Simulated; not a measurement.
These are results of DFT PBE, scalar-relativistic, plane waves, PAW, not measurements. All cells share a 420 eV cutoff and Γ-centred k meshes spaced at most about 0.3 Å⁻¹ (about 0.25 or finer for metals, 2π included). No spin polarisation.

Temperature and zero-point effects are left out.

Question: Order these relaxed structures of TeMo2 by energy, lowest first, with the energy over the lowest of them.
A.

```
CELL_PARAMETERS angstrom
-1.63052 1.63052 4.96502
1.63052 -1.63052 4.96502
1.63052 1.63052 -4.96502
ATOMIC_POSITIONS crystal
Te 0.00000 0.00000 0.00000
Mo 0.32878 0.32878 0.00000
Mo 0.67122 0.67122 0.00000
```

B.

```
CELL_PARAMETERS angstrom
4.30310 0.00000 0.00000
0.00000 6.79838 0.00000
0.00000 0.00000 4.06679
ATOMIC_POSITIONS crystal
Te 0.00000 0.17104 0.00276
Te 0.50000 0.82896 0.50276
Mo 0.50000 0.51477 0.96927
Mo 0.00000 0.48523 0.46927
Mo 0.00000 0.73563 0.02793
Mo 0.50000 0.26437 0.52793
```

Answer: B (0 meV/atom), A (140 meV/atom). Forms: B Pmn2_1; A MoSi2 (C11b) type, I4/mmm. Counting Te atoms around Mo (those within 1.25 times the shortest such distance or 1.15 times the sum of covalent radii; a plus sign parts nearer from farther groups; a slash parts the counts of unlike sites): B has Mo 4/5; A has Mo 4+1. Origin: A, invented; B, invented, then shaken at random and relaxed again. Even the lowest of the cells shown lies +0.27 eV/atom against the elements.

These runs have no spin–orbit coupling, which can matter for Te. Cells relaxed within their symmetry can be saddle points. Some types were kept out of the candidates beforehand, so the set may lack a known form.
